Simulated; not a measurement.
This is a relaxation of cell and atoms with a plane-wave code on a 12-atom cell of TiSn3O8 built on tetragonal HfO2 (relaxed group Pmm2); the level of theory is r2SCAN. It starts from the PBE minimum.

```yaml
crystal:
  lattice:
    - [3.3359892281, 0.0, 0.0]
    - [0.0, 7.5371039198, 0.0]
    - [0.0, 0.0, 5.5879394626]
  atoms:
    - { symbol: Sn, position: [0.5, 0.2521135615, 0.4711477326] }
    - { symbol: Sn, position: [0.0, 0.0, 0.0185878953] }
    - { symbol: O, position: [0.5, 0.0, 0.3141529721] }
    - { symbol: O, position: [0.0, 0.2570264017, 0.1699087579] }
    - { symbol: O, position: [0.0, 0.2605290981, 0.6694339767] }
    - { symbol: O, position: [0.5, 0.0, 0.8215275399] }
    - { symbol: Sn, position: [0.5, 0.7478864385, 0.4711477326] }
    - { symbol: Ti, position: [0.0, 0.5, 0.0252870817] }
    - { symbol: O, position: [0.5, 0.5, 0.3244821929] }
    - { symbol: O, position: [0.0, 0.7429735983, 0.1699087579] }
    - { symbol: O, position: [0.0, 0.7394709019, 0.6694339767] }
    - { symbol: O, position: [0.5, 0.5, 0.8749813838] }
kpoints:
  mp_grid: { grid: [8, 4, 4] }
hamiltonian:
  xc: r2scan
scf:
  occupations: { method: fermi_dirac, width: 0.02 }
relax:
  f_tol: 0.005
  cell: {}
```

Some lines of the output have been replaced by numbered gaps.
```
Pseudopotential: Sn, paw, valence charge 14, recommended cutoff 500 eV (meta_gga)
Pseudopotential: O, paw, valence charge 6, recommended cutoff 500 eV (meta_gga)
Pseudopotential: Ti, paw, valence charge 12, recommended cutoff 500 eV (meta_gga)
Functional definition: r2SCAN
Crystal: 12 atoms, lattice volume = 140.501 Å³
Basis set: ecut = 500 eV, 3519 PW (Γ)
Bands: 63, of which v1, the nominal top of the filled ones, is band 51 counted from 1 (50 counted from 0)
Symmetry: 4 space group operations
Space group: Pmm2 (ITA 25)
k-points: 45 of 128 (time reversal used)
relax step 1: F+E_penalty+E_count = -25172.79206121 eV  max|allowed force component| = 4.110e-1 eV/Å  Δτ_max = 0.0000 Å  P = -7.330 GPa  Ω = 140.501 Å³
--- Relaxed structure (9 steps of the walk, 9 accepted, 1 SCFs on fresh bases) ---
[1]
```

Question: What stood in the gaps? They hold the relaxed structure.

Answer:
```
[1]
  F+E_penalty+E_count = -25172.94588540 eV   max|allowed force component| = 3.787e-3 eV/Å
  cell:  # Å, volume = 132.6828 Å³
    - [3.371078, 0.000000, 0.000000]
    - [0.000000, 7.288947, 0.000000]
    - [0.000000, 0.000000, 5.399841]
  atoms:
    - { symbol: Sn, position: [0.500000, 0.251771, 0.482413] }
    - { symbol: Sn, position: [0.000000, 0.000000, 0.010922] }
    - { symbol: O, position: [0.500000, 0.000000, 0.313606] }
    - { symbol: O, position: [0.000000, 0.255959, 0.171439] }
    - { symbol: O, position: [0.000000, 0.262602, 0.677992] }
    - { symbol: O, position: [0.500000, 0.000000, 0.813559] }
    - { symbol: Sn, position: [0.500000, 0.748229, 0.482413] }
    - { symbol: Ti, position: [0.000000, 0.500000, 0.012570] }
    - { symbol: O, position: [0.500000, 0.500000, 0.323987] }
    - { symbol: O, position: [0.000000, 0.744041, 0.171439] }
    - { symbol: O, position: [0.000000, 0.737398, 0.677992] }
    - { symbol: O, position: [0.500000, 0.500000, 0.861668] }
```
The trailing digits, and the zero of the energies, depend on the potentials and thresholds.

In 9 steps the volume changed by -5.6 %; between the first SCF and the last, each on a basis chosen for its cell, the energy fell by 12.8 meV an atom. At the end: space group Pmm2 (No. 25), orthorhombic; a = 3.371 Å, b = 7.289 Å, c = 5.400 Å in the conventional setting, 11.06 Å³ an atom. Sn has 6 O at 1.99–2.38 Å; Sn has 6 O at 1.99–2.35 Å; O has 4 Sn at 2.05–2.35 Å; O has 1 Ti at 1.97 Å and 3 Sn at 2.06–2.38 Å; O has 2 Sn at 1.99 Å; Ti has 6 O at 1.87–2.38 Å; O has 2 Sn at 2.00 Å and 2 Ti at 2.38 Å (further sites aren't listed).

It took 27 s on 1 × NVIDIA H100 80GB HBM3 with 2 threads of AMD EPYC 7R13 Processor (Zen 3), on a shared host, load about 0.7 per core; peak host memory 1.3 GiB.

All values are calculated for a non-magnetic cell, which may be hypothetical.

Spin-orbit coupling is left out, which matters wherever the heavy atoms make up the band edges.
